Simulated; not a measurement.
Level of theory: DFT PBE, scalar-relativistic, plane waves, PAW. Each cell gets a short relaxation within its symmetry: 420 eV, a coarse mesh through Γ, smearing of 0.2 eV, at most 16 steps to 0.08 eV/Å and 0.8 GPa. No spin polarisation. Energies are free energies per atom, good to about 0.1 eV/atom between metallic cells, end volumes are rough, and groups of ends are read at 0.1 Å.

Two trial cells of Hf5S3, not yet relaxed:

A.

```cif
data_structure
_symmetry_space_group_name_H-M 'Pm-3m'
_symmetry_Int_Tables_number 221
_cell_length_a 5.6387
_cell_length_b 5.6387
_cell_length_c 5.6387
_cell_angle_alpha 90.000
_cell_angle_beta 90.000
_cell_angle_gamma 90.000
_cell_volume 179.29
loop_
_atom_site_label
_atom_site_type_symbol
_atom_site_symmetry_multiplicity
_atom_site_Wyckoff_symbol
_atom_site_fract_x
_atom_site_fract_y
_atom_site_fract_z
_atom_site_occupancy
Hf1 Hf 1 a 0.00000 0.00000 0.00000 1
Hf2 Hf 3 c 0.00000 0.50000 0.50000 1
Hf3 Hf 1 b 0.50000 0.50000 0.50000 1
S1 S 3 d 0.50000 0.00000 0.00000 1
```

B.

```cif
data_structure
_symmetry_space_group_name_H-M 'I4/mcm'
_symmetry_Int_Tables_number 140
_cell_length_a 6.9700
_cell_length_b 6.9700
_cell_length_c 13.2400
_cell_angle_alpha 90.000
_cell_angle_beta 90.000
_cell_angle_gamma 90.000
_cell_volume 643.21
loop_
_atom_site_label
_atom_site_type_symbol
_atom_site_symmetry_multiplicity
_atom_site_Wyckoff_symbol
_atom_site_fract_x
_atom_site_fract_y
_atom_site_fract_z
_atom_site_occupancy
Hf1 Hf 4 c 0.00000 0.00000 0.00000 1
Hf2 Hf 16 l 0.66600 0.83400 0.15000 1
S1 S 8 h 0.12500 0.37500 0.00000 1
S2 S 4 a 0.50000 0.50000 0.25000 1
```

Problem. Does the order of the two change on relaxation?

Solution. As given, B is lower by 0.33 eV/atom. Relaxed, B is lower by 0.48 eV/atom, so the order holds. A goes from Pm-3m at 22.4 Å³/atom to Pm-3m at 19.9 Å³/atom and gains 0.09 eV/atom. B goes from I4/mcm at 20.1 Å³/atom to I4/mcm at 17.5 Å³/atom and gains 0.24 eV/atom. The closest pair in A goes from Hf–S and Hf–Hf at 2.82 Å to Hf–S and Hf–Hf at 2.71 Å. The closest pair in B goes from S–S at 2.46 Å to Hf–S at 2.55 Å. At the end: counting S atoms around Hf (those within 1.25 times the shortest such distance or 1.15 times the sum of covalent radii; a plus sign parts nearer from farther groups; the shortest distance is added where it is long for a bond; a slash parts the counts of unlike sites), A has Hf 4/6/12 from 3.8 Å and B has Hf 5/4+2. The lowest end among all the guesses of this search lies 0.27 eV/atom under the better of the two.

These runs have no spin–orbit coupling, which can matter for Hf.

Time and hardware: of two of the runs behind this (PBE cell relaxation; inputs of 8 to 16 atoms), the shorter took 58 s of wall time and the longer 8.5 min, on one thread of AMD EPYC 7571. Launch command: `dft run input.yaml --threads 1 --pin off --max-ram 2560MiB --backend cpu --events-out ev --progress --plain --runs-dir out`. The hosts were shared with other jobs. The program was a development build.
